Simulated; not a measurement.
Computed with an electronic-structure code, DFT PBE, scalar-relativistic, plane waves, PAW. Settings: cutoff 420 eV, Γ-centred meshes spaced at most about 0.3 Å⁻¹, and about 0.25 Å⁻¹ or finer for metals (2π included), Gaussian smearing. No spin polarisation in the final relaxations.

These are static total energies at zero pressure. All come from trial cells, and lower structures may exist.

**Question.** Order these relaxed structures of AlPt by energy, lowest first, with the energy over the lowest of them.
A. Space group P-6m2 (No. 187), hexagonal, a = 3.748 Å, c = 2.793 Å. Around Al lie 6 Pt at 2.58 Å and 2 Al at 2.79 Å; Pt has 6 Al at 2.58 Å and 2 Pt at 2.79 Å.
B. Space group Pm-3m (No. 221), cubic, a = 3.090 Å. Al is surrounded by 8 Pt at 2.68 Å and 6 Al at 3.09 Å; around Pt lie 8 Al at 2.68 Å and 6 Pt at 3.09 Å.
C. Space group Fm-3m (No. 225), cubic, a = 5.137 Å. Al is surrounded by 6 Pt at 2.57 Å; Pt is surrounded by 6 Al at 2.57 Å.
D. Space group P-6m2 (No. 187), hexagonal, a = 2.981 Å, c = 3.969 Å. Around Al lie 6 Pt at 2.63 Å and 6 Al at 2.98 Å; Pt is surrounded by 6 Al at 2.63 Å and 6 Pt at 2.98 Å.

**Answer.** B (0 meV/atom), A (23 meV/atom), D (123 meV/atom), C (318 meV/atom). Forms: B caesium chloride type, Pm-3m; A tungsten carbide type, P-6m2; D P-6m2; C rock salt type, Fm-3m. Counting all near atoms (those within 1.25 times the shortest distance at each site; a plus sign parts nearer from farther groups): B has Al 8+6, Pt 8+6; A has Al 8, Pt 8; D has Al 6+6, Pt 6+6; C has Al 6, Pt 6.

These runs have no spin–orbit coupling, which can matter for Pt. Cells relaxed within their symmetry can be saddle points. Some candidate types were left out of the draw beforehand, so a known form may be missing.

Time and hardware: 4 of the runs behind this (PBE cell relaxation; inputs of 2 atoms) took 30 s to 3.5 min of wall time each, on one thread of Intel Xeon at 2.5 GHz (Skylake/Cascade Lake). Launch command: `dft run input.yaml --threads 1 --pin off --max-ram 2560MiB --backend cpu --events-out ev --progress --plain --runs-dir out`. The hosts were shared, and the program was a development build.
